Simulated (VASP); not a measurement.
**CsH in VASP: one cell, several levels of theory**

Aim: gap, levels, forces and stress of rocksalt CsH, under +2.9 % shear in the xy plane at fixed geometry. Runs: PBE, r2SCAN.

The runs shown are made with VASP 6.6.1. PAW datasets, plane waves. Computed at 0 K without zero-point motion; spin polarisation is off.

### Step 1. The structure to begin with

The cell comes from an earlier relaxation with r2SCAN in another program, then strained, with the atoms relaxed again.

The symmetry is Immm (No. 71, orthorhombic); a = 4.446 Å, b = 4.575 Å, c = 6.379 Å in the conventional setting, 32.43 Å³ an atom. Near Cs stand 6 H at 3.19 Å; near H stand 6 Cs at 3.19 Å.

Coordinates:

```cif
data_structure
_symmetry_space_group_name_H-M 'P 1'
_symmetry_Int_Tables_number 1
_cell_length_a 4.5105
_cell_length_b 4.5105
_cell_length_c 4.5750
_cell_angle_alpha 59.526
_cell_angle_beta 59.526
_cell_angle_gamma 59.050
_cell_volume 64.87
loop_
_atom_site_label
_atom_site_type_symbol
_atom_site_fract_x
_atom_site_fract_y
_atom_site_fract_z
_atom_site_occupancy
Cs1 Cs 0.00000 0.00000 0.00000 1
H1 H 0.50000 0.50000 0.50000 1
```

### Step 2. PBE

Contents of INCAR:

```
ENCUT = 520.000000
SIGMA = 0.020000
EDIFF = 1.00e-07
GGA = PE
PREC = Accurate
IBRION = -1
ISIF = 2
ISMEAR = -1
NBANDS = 12
NELM = 120
NSW = 0
LASPH = .TRUE.
LCHARG = .TRUE.
LELF = .TRUE.
LWAVE = .FALSE.
LREAL = .FALSE.
```

Contents of KPOINTS:

```
KPOINTS created by Atomic Simulation Environment
0
Gamma
8 8 8
0 0 0
```

Contents of KPOINTS_OPT:

```
special points
8
Reciprocal
0.0000000000 0.0000000000 0.0000000000 1
0.5000000000 0.0000000000 0.5000000000 1
0.6250000000 0.2500000000 0.6250000000 1
0.3750000000 0.3750000000 0.7500000000 1
0.5000000000 0.5000000000 0.5000000000 1
0.5000000000 0.2500000000 0.7500000000 1
0.0000000000 0.5000000000 0.0000000000 1
0.0000000000 0.0000000000 0.5000000000 1
```

Contents of POSCAR:

```
Cs H
 1.0000000000000000
     0.0457659737000000    3.1892664583000001    3.1892664583000001
     3.1892664583000001    0.0457659737000000    3.1892664583000001
     3.2350324320000001    3.2350324320000001    0.0000000000000000
 Cs  H
   1   1
Cartesian
  0.0000000000000000  0.0000000000000000  0.0000000000000000
  3.2350324320000001  3.2350324320000001  3.1892664583000001
```

Potentials: the recommended PBE PAW datasets, 10 valence electrons in the neutral cell.

Run with:

```bash
$ mpirun -np 1 vasp_std
```

Standard output, without the iteration lines:

```text
POSCAR found type information on POSCAR CsH
 POSCAR found :  2 types and       2 ions
 LDA part: xc-table for (Slater+PW92), standard interpolation
 POSCAR, INCAR and KPOINTS ok, starting setup
 FFT: planning ... GRIDC
 FFT: planning ... GRID_SOFT
 FFT: planning ... GRID
 WAVECAR not read
 entering main loop
 Start KPOINTS_OPT (optional k-point list driver)
k-point batch [1-8\8]
```

OSZICAR:

```text
N       E                     dE             d eps       ncg     rms          rms(c)
DAV:   1     0.432790774373E+02    0.43279E+02   -0.40086E+03  2280   0.675E+02
DAV:   2    -0.180676197076E+01   -0.45086E+02   -0.43292E+02  2956   0.112E+02
DAV:   3    -0.536017999932E+01   -0.35534E+01   -0.35477E+01  2864   0.339E+01
DAV:   4    -0.538933307393E+01   -0.29153E-01   -0.29151E-01  2620   0.353E+00
DAV:   5    -0.538944593394E+01   -0.11286E-03   -0.11286E-03  2884   0.226E-01    0.379E+00
DAV:   6    -0.467011479781E+01    0.71933E+00   -0.56451E-01  2688   0.287E+00    0.159E+00
DAV:   7    -0.452635872655E+01    0.14376E+00   -0.64917E-01  2600   0.273E+00    0.679E-01
DAV:   8    -0.455892786022E+01   -0.32569E-01   -0.81905E-02  2612   0.117E+00    0.467E-01
DAV:   9    -0.454837812027E+01    0.10550E-01   -0.20064E-02  2656   0.598E-01    0.387E-02
DAV:  10    -0.454869491396E+01   -0.31679E-03   -0.30287E-03  2524   0.210E-01    0.283E-02
DAV:  11    -0.454882599654E+01   -0.13108E-03   -0.35124E-04  2588   0.853E-02    0.307E-02
DAV:  12    -0.454879232198E+01    0.33675E-04   -0.10470E-04  2652   0.481E-02    0.176E-03
DAV:  13    -0.454879379418E+01   -0.14722E-05   -0.91437E-06  2640   0.132E-02    0.143E-03
DAV:  14    -0.454879417939E+01   -0.38521E-06   -0.11433E-07  2912   0.207E-03    0.834E-04
DAV:  15    -0.454879415715E+01    0.22237E-07   -0.10378E-08  1520   0.578E-04
   1 F= -.45487942E+01 E0= -.45487942E+01  d E =-.254347E-12
       N       E                     dE             ncg
DAV:   1     0.160812548351E+04   -0.22685E+04      192
DAV:   2     0.121870174610E+04   -0.38942E+03      260
DAV:   3     0.118467600635E+04   -0.34026E+02      240
DAV:   4     0.118436571943E+04   -0.31029E+00      236
DAV:   5     0.118436462320E+04   -0.10962E-02      228
DAV:   6     0.118436461723E+04   -0.59657E-05      252
DAV:   7     0.118436461720E+04   -0.30737E-07      232
```

The lines after F= are the extra pass for the points of KPOINTS_OPT, at fixed density; their E is not a total energy.

OUTCAR, selected sections:

```text
k-points           NKPTS =     95   k-points in BZ     NKDIM =     95   number of bands    NBANDS=     12

   NELECT =      10.0000    total number of electrons

   dimension x,y,z NGX =    36 NGY =   36 NGZ =   36
   dimension x,y,z NGXF=    72 NGYF=   72 NGZF=   72

  energy-cutoff  :      520.00
  volume of cell :       64.87
      direct lattice vectors                 reciprocal lattice vectors
     0.045765974  3.189266458  3.189266458    -0.159058350  0.159058350  0.156775863
     3.189266458  0.045765974  3.189266458     0.159058350 -0.159058350  0.156775863
     3.235032432  3.235032432  0.000000000     0.154557956  0.154557956 -0.156775863

 k-points in reciprocal lattice and weights: KPOINTS created by Atomic Simulation Env
   0.00000000  0.00000000  0.00000000       0.002
   0.12500000  0.00000000  0.00000000       0.008
   0.25000000  0.00000000  0.00000000       0.008
   0.37500000 -0.00000000  0.00000000       0.008
   0.50000000  0.00000000  0.00000000       0.004
   0.12500000  0.12500000  0.00000000       0.004
   0.25000000  0.12500000  0.00000000       0.008
   0.37500000  0.12500000  0.00000000       0.008
[... 87 more k-points ...]

 E-fermi :   0.5883

 k-point     1 :       0.0000    0.0000    0.0000
  band No.  band energies     occupation
      1     -21.3309      2.00000
      2      -7.8027      2.00000
      3      -7.7953      2.00000
      4      -7.7850      2.00000
      5      -1.5952      2.00000
      6       5.2058      0.00000
      7       5.3060      0.00000
      8       5.4593      0.00000
      9       6.0009      0.00000
     10       7.0861      0.00000
     11       7.0864      0.00000
     12       9.1258      0.00000

 k-point     2 :       0.1250    0.0000    0.0000
  band No.  band energies     occupation
      1     -21.3192      2.00000
      2      -7.9299      2.00000
      3      -7.8163      2.00000
      4      -7.8079      2.00000
      5      -1.3587      2.00000
      6       4.9200      0.00000
      7       5.3258      0.00000
      8       5.4839      0.00000
      9       5.8242      0.00000
     10       6.7280      0.00000
     11       6.7528      0.00000
     12       9.7835      0.00000

 k-point     3 :       0.2500    0.0000    0.0000
  band No.  band energies     occupation
      1     -21.2906      2.00000
      2      -8.2423      2.00000
      3      -7.8487      2.00000
      4      -7.8458      2.00000
      5      -0.7925      2.00000
      6       3.8008      0.00000
      7       5.2619      0.00000
      8       5.4453      0.00000
      9       6.0342      0.00000
     10       6.7649      0.00000
     11       6.8439      0.00000
     12      11.2453      0.00000

 k-point     4 :       0.3750   -0.0000    0.0000
  band No.  band energies     occupation
      1     -21.2617      2.00000
      2      -8.5231      2.00000
      3      -7.8829      2.00000
      4      -7.8804      2.00000
      5      -0.1856      2.00000
      6       2.8402      0.00000
      7       4.9108      0.00000
      8       5.0880      0.00000
      9       6.7932      0.00000
     10       7.6526      0.00000
     11       7.7883      0.00000
     12      11.0773      0.00000

 k-point     5 :       0.5000    0.0000    0.0000
  band No.  band energies     occupation
      1     -21.2497      2.00000
      2      -8.6321      2.00000
      3      -7.8981      2.00000
      4      -7.8934      2.00000
      5       0.1115      2.00000
      6       2.4257      0.00000
      7       4.7609      0.00000
      8       4.9388      0.00000
      9       7.5312      0.00000
     10       8.3528      0.00000
     11       8.5028      0.00000
     12       9.8513      0.00000

 k-point     6 :       0.1250    0.1250    0.0000
  band No.  band energies     occupation
      1     -21.3162      2.00000
      2      -7.9313      2.00000
      3      -7.8452      2.00000
      4      -7.8236      2.00000
      5      -1.3057      2.00000
      6       4.8247      0.00000
      7       5.2955      0.00000
      8       5.4263      0.00000
      9       5.6636      0.00000
     10       6.7512      0.00000
     11       7.2420      0.00000
     12      10.0429      0.00000

[... the tables of k-points 7 to 95 left out ...]

  Total        0.1083646      0.1083646      0.1059164     -0.0664513      0.0000000      0.0000000
  in kB        2.6766102      2.6766102      2.6161383     -1.6413487      0.0000000      0.0000000
  external PRESSURE =       2.6564529 kB  Pullay stress =       0.0000000 kB

 POSITION                                       TOTAL-FORCE (eV/Angst)
 -----------------------------------------------------------------------------------
      0.00000      0.00000      0.00000         0.000000     -0.000000      0.000000
      3.23503      3.23503      3.18927        -0.000000      0.000000      0.000000
 -----------------------------------------------------------------------------------
    total drift:                               -0.000000      0.000000      0.000000

  FREE ENERGIE OF THE ION-ELECTRON SYSTEM (eV)
  ---------------------------------------------------
  free  energy   TOTEN  =        -4.5487941572 eV

  energy  without entropy=       -4.5487941572  energy(sigma->0) =       -4.54879416
```

Run time: 30 s. Hardware: 1 MPI rank of Intel Xeon 6975P-C, shared host; peak memory 0.27 GiB.

The levels at the points of KPOINTS_OPT are read from vasprun.xml.

Band energies at the special points (eV, zero at the top of v, the last band that the electrons fill by count):

```csv
point,v−1,v,c,c+1
Γ,-7.90,-1.71,5.09,5.19
X,-8.17,-1.15,3.19,5.70
U,-8.11,-0.77,3.48,4.90
K,-8.10,-0.77,3.43,4.92
L,-7.99,-0.02,2.30,4.72
W,-8.22,-0.73,4.23,4.23
```

The PBE gap is 2.30 eV and indirect ((0.50, 0.00, 0.00) to L), with 2.31 eV as the least direct one. The pressure is 0.27 GPa; the forces vanish within 0.01 eV/Å.

The maps below are laid out on this run's own conventional cell (a, b, c = 4.446, 4.575, 6.379 Å).

Density in a lattice plane of the grid's cell (edges 4.45 and 6.38 Å, at 0.000 of the third edge), which holds Cs and H.

Ten even steps from '0' (-1.34 e/Å³) to '9' (1.58 e/Å³):
```
4687654444456786
8886544444445688
7765544444445567
5554444444444455
4444444444444444
4444444444444444
4444444444444444
5554444444444455
7655444444444556
9755444444444557
7655444444444556
5554444444444455
4444444444444444
4444444444444444
4444444444444444
5554444444444455
7765544444445567
8886544444445688
4687654444456786
0388654444456883
```
Columns run along the first of these edges and rows up along the second, over one cell in 16 and 20 even steps from the bottom left corner. Atoms in the plane (fractional): Cs at (0.00, 0.00), H at (0.00, 0.50).

ELF in the same plane.

Ten even steps from ' ' (0.00) to '@' (1.00):
```
++**%%@@%%**..      ..**%%@@%%**
%%%%@@%%##==..      ..==##%%@@%%
%%%%%%##**::          ::**##%%%%
##**++==::              ::==++**
......                      ....
......                      ....
%%%%##**--..          ..--**##%%
@@@@@@@@##::          ::##@@@@@@
@@@@@@@@%%--          --%%@@@@@@
@@@@@@@@%%--          --%%@@@@@@
@@@@@@@@%%--          --%%@@@@@@
@@@@@@@@##::          ::##@@@@@@
%%%%##**--..          ..--**##%%
......                      ....
......                      ....
##**++==::              ::==++**
%%%%%%##**::          ::**##%%%%
%%%%@@%%##==..      ..==##%%@@%%
++**%%@@%%**..      ..**%%@@%%**
..==%%%%%%**::      ::**%%%%%%==
```
Columns run along the first of these edges and rows up along the second, over one cell in 16 and 20 even steps from the bottom left corner. Atoms in the plane (fractional): Cs at (0.00, 0.00), H at (0.00, 0.50).

Both are smooth fields of the valence electrons: close to the nuclei they are not physical.

Outside the cores ELF peaks at 1.00 at H.

### Step 3. Single point with r2SCAN

Contents of INCAR:

```
ENCUT = 520.000000
SIGMA = 0.010000
EDIFF = 1.00e-07
ALGO = Normal
METAGGA = R2SCAN
PREC = Accurate
IBRION = -1
ISIF = 2
ISMEAR = 0
NBANDS = 12
NELM = 120
NSW = 0
LASPH = .TRUE.
LCHARG = .FALSE.
LWAVE = .FALSE.
LREAL = .FALSE.
```

KPOINTS is that of step 2.

KPOINTS_OPT is that of step 2.

POSCAR is that of step 2.

Run with:

```bash
$ mpirun -np 1 vasp_std
```

Standard output, without the iteration lines:

```text
POSCAR found type information on POSCAR CsH
 POSCAR found :  2 types and       2 ions
 -----------------------------------------------------------------------------
|                                                                             |
|                                                                             |
|     You enforced a specific xc type in the INCAR file but a different       |
|     I HOPE YOU KNOW WHAT YOU ARE DOING!                                     |
|                                                                             |
 -----------------------------------------------------------------------------

 LDA part: xc-table for (None), standard interpolation
 POSCAR, INCAR and KPOINTS ok, starting setup
 FFT: planning ... GRIDC
 FFT: planning ... GRID_SOFT
 FFT: planning ... GRID
 WAVECAR not read
 entering main loop
 Start KPOINTS_OPT (optional k-point list driver)
k-point batch [1-8\8]
```

OSZICAR:

```text
N       E                     dE             d eps       ncg     rms          rms(c)
DAV:   1     0.178587625956E+02    0.17859E+02   -0.41199E+03  2280   0.694E+02
DAV:   2    -0.282074164095E+02   -0.46066E+02   -0.44163E+02  2964   0.115E+02
DAV:   3    -0.318150088006E+02   -0.36076E+01   -0.36018E+01  2872   0.347E+01
DAV:   4    -0.318449102152E+02   -0.29901E-01   -0.29899E-01  2632   0.359E+00
DAV:   5    -0.318450303601E+02   -0.12014E-03   -0.12014E-03  2900   0.235E-01    0.355E+00
DAV:   6    -0.291522441961E+02    0.26928E+01   -0.49621E-01  2648   0.428E+00    0.192E+00
DAV:   7    -0.289748521484E+02    0.17739E+00   -0.11770E+00  2740   0.423E+00    0.103E+00
DAV:   8    -0.289883349337E+02   -0.13483E-01   -0.12200E-01  2624   0.188E+00    0.341E-01
DAV:   9    -0.289918052081E+02   -0.34703E-02   -0.17472E-02  2496   0.105E+00    0.306E-01
DAV:  10    -0.289880857186E+02    0.37195E-02   -0.35390E-03  2724   0.298E-01    0.320E-02
DAV:  11    -0.289880341566E+02    0.51562E-04   -0.37250E-04  2640   0.125E-01    0.133E-02
DAV:  12    -0.289880372122E+02   -0.30556E-05   -0.12370E-05  2804   0.240E-02    0.319E-03
DAV:  13    -0.289880389127E+02   -0.17005E-05   -0.15788E-06  2700   0.828E-03    0.116E-03
DAV:  14    -0.289880385407E+02    0.37202E-06   -0.12103E-07  2760   0.223E-03    0.641E-04
DAV:  15    -0.289880386501E+02   -0.10943E-06   -0.30028E-08  1360   0.103E-03    0.143E-04
DAV:  16    -0.289880386590E+02   -0.89221E-08   -0.34029E-09  1244   0.318E-04
   1 F= -.28988039E+02 E0= -.28988039E+02  d E =-.152340E-12
       N       E                     dE             ncg
DAV:   1     0.158785805744E+04   -0.22888E+04      192
DAV:   2     0.117905750617E+04   -0.40880E+03      256
DAV:   3     0.114418863420E+04   -0.34869E+02      244
DAV:   4     0.114389100218E+04   -0.29763E+00      232
DAV:   5     0.114389000219E+04   -0.99999E-03      232
DAV:   6     0.114388999700E+04   -0.51935E-05      252
DAV:   7     0.114388999697E+04   -0.26853E-07      228
```

OUTCAR, selected sections:

```text
k-points           NKPTS =     95   k-points in BZ     NKDIM =     95   number of bands    NBANDS=     12

   NELECT =      10.0000    total number of electrons

   dimension x,y,z NGX =    36 NGY =   36 NGZ =   36
   dimension x,y,z NGXF=    72 NGYF=   72 NGZF=   72

  energy-cutoff  :      520.00
  volume of cell :       64.87
      direct lattice vectors                 reciprocal lattice vectors
     0.045765974  3.189266458  3.189266458    -0.159058350  0.159058350  0.156775863
     3.189266458  0.045765974  3.189266458     0.159058350 -0.159058350  0.156775863
     3.235032432  3.235032432  0.000000000     0.154557956  0.154557956 -0.156775863

 k-points in reciprocal lattice and weights: KPOINTS created by Atomic Simulation Env
   0.00000000  0.00000000  0.00000000       0.002
   0.12500000  0.00000000  0.00000000       0.008
   0.25000000  0.00000000  0.00000000       0.008
   0.37500000 -0.00000000  0.00000000       0.008
   0.50000000  0.00000000  0.00000000       0.004
   0.12500000  0.12500000  0.00000000       0.004
   0.25000000  0.12500000  0.00000000       0.008
   0.37500000  0.12500000  0.00000000       0.008
[... 87 more k-points ...]

 E-fermi :  -0.0669

 k-point     1 :       0.0000    0.0000    0.0000
  band No.  band energies     occupation
      1     -22.1919      2.00000
      2      -8.2847      2.00000
      3      -8.2785      2.00000
      4      -8.2694      2.00000
      5      -1.7652      2.00000
      6       5.4421      0.00000
      7       5.5479      0.00000
      8       5.7056      0.00000
      9       6.2346      0.00000
     10       7.4842      0.00000
     11       7.4847      0.00000
     12       9.1135      0.00000

 k-point     2 :       0.1250    0.0000    0.0000
  band No.  band energies     occupation
      1     -22.1795      2.00000
      2      -8.4148      2.00000
      3      -8.2983      2.00000
      4      -8.2915      2.00000
      5      -1.5322      2.00000
      6       5.1079      0.00000
      7       5.5661      0.00000
      8       5.7291      0.00000
      9       6.0507      0.00000
     10       7.0919      0.00000
     11       7.1192      0.00000
     12       9.8455      0.00000

 k-point     3 :       0.2500    0.0000    0.0000
  band No.  band energies     occupation
      1     -22.1494      2.00000
      2      -8.7307      2.00000
      3      -8.3307      2.00000
      4      -8.3295      2.00000
      5      -0.9759      2.00000
      6       3.9350      0.00000
      7       5.5159      0.00000
      8       5.7055      0.00000
      9       6.2400      0.00000
     10       7.0937      0.00000
     11       7.1758      0.00000
     12      11.4407      0.00000

 k-point     4 :       0.3750   -0.0000    0.0000
  band No.  band energies     occupation
      1     -22.1190      2.00000
      2      -9.0161      2.00000
      3      -8.3667      2.00000
      4      -8.3625      2.00000
      5      -0.3884      2.00000
      6       2.9567      0.00000
      7       5.1610      0.00000
      8       5.3431      0.00000
      9       6.9807      0.00000
     10       7.9889      0.00000
     11       8.1284      0.00000
     12      11.5360      0.00000

 k-point     5 :       0.5000    0.0000    0.0000
  band No.  band energies     occupation
      1     -22.1063      2.00000
      2      -9.1272      2.00000
      3      -8.3818      2.00000
      4      -8.3755      2.00000
      5      -0.1102      2.00000
      6       2.5486      0.00000
      7       5.0066      0.00000
      8       5.1890      0.00000
      9       7.6759      0.00000
     10       8.6997      0.00000
     11       8.8518      0.00000
     12      10.3414      0.00000

 k-point     6 :       0.1250    0.1250    0.0000
  band No.  band energies     occupation
      1     -22.1764      2.00000
      2      -8.4153      2.00000
      3      -8.3273      2.00000
      4      -8.3081      2.00000
      5      -1.4812      2.00000
      6       5.0090      0.00000
      7       5.5219      0.00000
      8       5.6665      0.00000
      9       5.9128      0.00000
     10       7.0953      0.00000
     11       7.6450      0.00000
     12      10.0969      0.00000

[... the tables of k-points 7 to 95 left out ...]

  Total        0.0107964      0.0107964      0.0087124     -0.0539369      0.0000000      0.0000000
  in kB        0.2666715      0.2666715      0.2151974     -1.3322431      0.0000000      0.0000000
  external PRESSURE =       0.2495134 kB  Pullay stress =       0.0000000 kB

 POSITION                                       TOTAL-FORCE (eV/Angst)
 -----------------------------------------------------------------------------------
      0.00000      0.00000      0.00000         0.000000      0.000000      0.000000
      3.23503      3.23503      3.18927        -0.000000     -0.000000      0.000000
 -----------------------------------------------------------------------------------
    total drift:                               -0.000000      0.000000      0.000000

  FREE ENERGIE OF THE ION-ELECTRON SYSTEM (eV)
  ---------------------------------------------------
  free  energy   TOTEN  =       -28.9880386590 eV

  energy  without entropy=      -28.9880386590  energy(sigma->0) =      -28.98803866
```

It took 2 min on 1 MPI rank of Intel Xeon 6975P-C, shared host; peak memory 0.28 GiB.

The levels at the points of KPOINTS_OPT are read from vasprun.xml.

Near the gap, in eV above the top of the last filled band v; c is the band after it:

```csv
point,v−1,v,c,c+1
Γ,-8.16,-1.66,5.55,5.66
X,-8.43,-1.15,3.50,6.06
U,-8.38,-0.77,3.81,5.24
K,-8.36,-0.77,3.77,5.27
L,-8.25,-0.02,2.66,5.19
W,-8.48,-0.73,4.56,4.56
```

Gap with r2SCAN: 2.66 eV, valence top at (0.00, 0.50, 0.00), conduction bottom at L. Least direct gap: 2.66 eV. The pressure is 0.02 GPa; the forces vanish within 0.01 eV/Å.

### Step 4. Summary

```
 level  gap (eV)  pressure (GPa)
   PBE      2.30            0.27
r2SCAN      2.66            0.02
```

In words: The gap spans 2.30 eV (PBE) to 2.66 eV (r2SCAN). Spin-orbit coupling is left out, though the cell holds Cs (Z = 55).
